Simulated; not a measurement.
## BaMg3F8 (fluorite sites, Cmmm): the band gap by level of theory

All numbers come from a PAW code. Simulation only: non-magnetic, and no claim that this is the phase found in nature.

Structure: BaMg3F8 on the sites of the fluorite structure (relaxed group Cmmm), at its r2SCAN minimum. Mg is surrounded by 8 F at 2.06–2.38 Å; F is surrounded by 2 Mg at 2.12 Å and 2 Ba at 2.57 Å; F is surrounded by 2 Mg at 2.06 Å; Mg is surrounded by 6 F at 2.12 Å; F is surrounded by 3 Mg at 2.12–2.38 Å and 1 Ba at 2.56 Å; Ba is surrounded by 8 F at 2.56–2.57 Å.

Space group Cmmm (No. 65). a = 7.764 Å, b = 11.131 Å, c = 3.399 Å, α = 90.00°, β = 90.00°, γ = 90.00°
```
atom  site  symmetry       x       y       z
  Mg    2a       mmm  0.0000  0.0000  0.0000
   F    4j       m2m  0.5000  0.1736  0.5000
   F    4j       m2m  0.5000  0.3947  0.5000
  Mg    4f     ..2/m  0.2500  0.7500  0.5000
   F    8p       ..m  0.7646  0.8627  0.0000
  Ba    2b       mmm  0.5000  0.0000  0.0000
```

Relaxed lattice by functional, symmetry kept:

| functional | k mesh | a (Å) | b (Å) | c (Å) | volume (Å³/atom) |
| --- | --- | --- | --- | --- | --- |
| PBE | 4×4×6 | 7.913 | 11.239 | 3.446 | 12.77 |
| r2SCAN | 4×4×6 | 7.764 | 11.131 | 3.399 | 12.24 |
| PBEsol | 4×4×6 | 7.734 | 11.061 | 3.429 | 12.22 |

On this one geometry the levels give:
```csv
level,k mesh,gap (eV),kind,edges,least direct gap (eV)
PBE,4×4×8,4.79,indirect,Y → Γ,4.81
PBE+SOC,4×4×8,4.79,indirect,Y → Γ,4.81
r2SCAN,4×4×8,5.39,indirect,Y → Γ,5.42
HSE06,2×2×4,6.74,indirect,Y → Γ,6.77
PBE0,2×2×4,7.51,indirect,Y → Γ,7.54
```
PBE: smearing of 0.02 eV; the others have fixed occupations.
Wave cutoffs: 420 eV, 500 eV (r2SCAN).

HSE06 gives an indirect gap of 6.74 eV, from Y to Γ; the least direct gap is 6.77 eV at Γ. Spin-orbit coupling changes the PBE gap by +0.003 eV, to 4.79 eV.

r2SCAN covers 31 % of the step from PBE to HSE06. For gaps to 0.1 eV, spin-orbit coupling (up to 0.01 eV here) can be left out. Direct and least gap lie within 0.04 eV at some levels, so the kind of gap isn't settled.

r2SCAN (ground state on 4×4×6): ε∞: 2.19, 2.24 and 2.19 along x, y and z. Born charges, averaged over directions: Mg +2.12 to +2.18, F -1.18 to -1.08, Ba +2.60 e. The program notes that the ground state's band table doesn't vouch for all the bands that the response reads.

On the PBEsol cell (a = 7.734 Å, b = 11.061 Å, c = 3.429 Å), with PBEsol: 4 optical levels at Γ are imaginary (115i, 99i, 81i, 40i cm⁻¹, printed negative), so this structure is unstable at this level. ε∞: 2.32, 2.38 and 2.31 along x, y and z. Born charges, averaged over directions: Mg +2.13 to +2.19, F -1.19 to -1.09, Ba +2.63 e. The program notes that the ground state's band table doesn't vouch for all the bands that the response reads.

Only the levels marked +SOC include spin-orbit coupling.

The meshes of the hybrids are coarse, so their gaps aren't converged to the digits shown.

Cost: 10 timed runs behind this took 21 to 75 s of wall time each (median 38 s), on one NVIDIA H100 GPU, with 2 threads of AMD EPYC 7R13 (Zen 3). For example: r2SCAN relaxation (12 atoms), 21 s; PBE band structure (12 atoms), 23 s; PBEsol relaxation (12 atoms), 31 s; PBE relaxation (12 atoms), 44 s; PBEsol phonon run, 65 s; HSE06 single point (12 atoms), 75 s. This isn't a like-for-like benchmark. The hosts were shared with other jobs. The program was a development build.
